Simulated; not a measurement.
## Pressure against volume in ZrMn2N2

The cell was found from a structure generator's guess, not taken from experiment.

All numbers below come from an electronic-structure code, DFT PBE, scalar-relativistic, plane waves, PAW. Settings of the last relaxation (5-atom cell): 420 eV, 12×12×6 k points, Gaussian smearing of 0.10 eV, collinear spin.

Space group P-3m1 (No. 164). a = 3.020 Å, b = 3.020 Å, c = 6.654 Å, α = 90.00°, β = 90.00°, γ = 120.00°
| atom | site | symmetry | x | y | z |
| --- | --- | --- | --- | --- | --- |
| Zr | 1a | -3m. | 0.0000 | 0.0000 | 0.0000 |
| Mn | 2d | 3m. | 0.3333 | 0.6667 | 0.6519 |
| N | 2d | 3m. | 0.3333 | 0.6667 | 0.2183 |

The cell was set to several volumes, with shape and atoms relaxed at each where symmetry leaves them free. Pressure is positive in compression, and energies count from the lowest row. No row has a gap on its mesh.

| row | V (Å³/atom) | P (GPa) | ΔE (meV/atom) | largest moment (μB) |
| --- | --- | --- | --- | --- |
| 1 | 9.248 | 40.62 | 140.5 | 0.91 |
| 2 | 9.563 | 27.66 | 73.7 | 0.93 |
| 3 | 9.879 | ? | ? | ? |
| 4 | 10.194 | 7.58 | 6.9 | 0.97 |
| 5 | 10.509 | 0.00 | 0.0 | 0.99 |
| 6 | 10.824 | -6.03 | 6.7 | 1.03 |
| 7 | 11.140 | -9.82 | 23.4 | 1.16 |
| 8 | 11.560 | -10.11 | 48.2 | 1.80 |

Problem. Find B = −V·ΔP/ΔV from rows 4 and 6 and from rows 1 and 2, and from the two its slope B′ and its value B0 at zero pressure.

Solution. Rows 4 and 6 give −(10.194 + 10.824)/2 × (-6.03 − (7.58))/(10.824 − 10.194) = 227.0 GPa at a mean pressure of 0.77 GPa. Rows 1 and 2 give −(9.248 + 9.563)/2 × (27.66 − (40.62))/(9.563 − 9.248) = 387.0 GPa at a mean pressure of 34.14 GPa. So B′ = (387.0 − 227.0)/(34.14 − (0.77)) = 4.79 and B0 = 227.0 − 4.79 × (0.77) = 223.3 GPa. A third-order Birch–Murnaghan fit to all the energies gives B0 = 198.9 GPa and B′ = 8.6, with a misfit of 1.3 meV/atom rms that points to a change of structure or state along the series.

Problem. Estimate the pressure and energy of row 3.

Solution. From row 5, V0 = 10.509 × (1 + (0.00)/223.3) = 10.509 Å³/atom. Murnaghan's form P = (B0/B′)·[(V0/V)^B′ − 1] gives (223.3/4.79) × [(10.509/9.879)^4.79 − 1] = 16.07 GPa; the computed pressure is 16.74 GPa, so the estimate is off by -0.67 GPa. The work of compression from row 4, with the mean of the two pressures, gives ΔE = 6.9 + (16.07 + 7.58)/2 × (10.194 − 9.879)/160.2 × 1000 = 30.2 meV/atom (1 eV/Å³ = 160.2 GPa); the computed value is 30.4 meV/atom. Its largest moment is 0.95 μB.

The magnetic state reached may not be the lowest. All volumes keep the k mesh of the relaxed cell. The moments change along the series, which bends the curve. A structure relaxed within its symmetry needn't be a true minimum.

Wall times with 5 atoms in the input, where recorded: PBE fixed-volume relaxation (7 runs), 3.6 to 5.8 min each; PBE cell relaxation (2 runs), 91 s to 8 min each. They ran on one thread of Arm Neoverse N1. Launch command: `dft run input.yaml --threads 1 --pin off --max-ram 2560MiB --backend cpu --events-out ev --progress --plain --runs-dir out`. Each time covers all that its run computed. The hosts were shared, and the program was a development build.
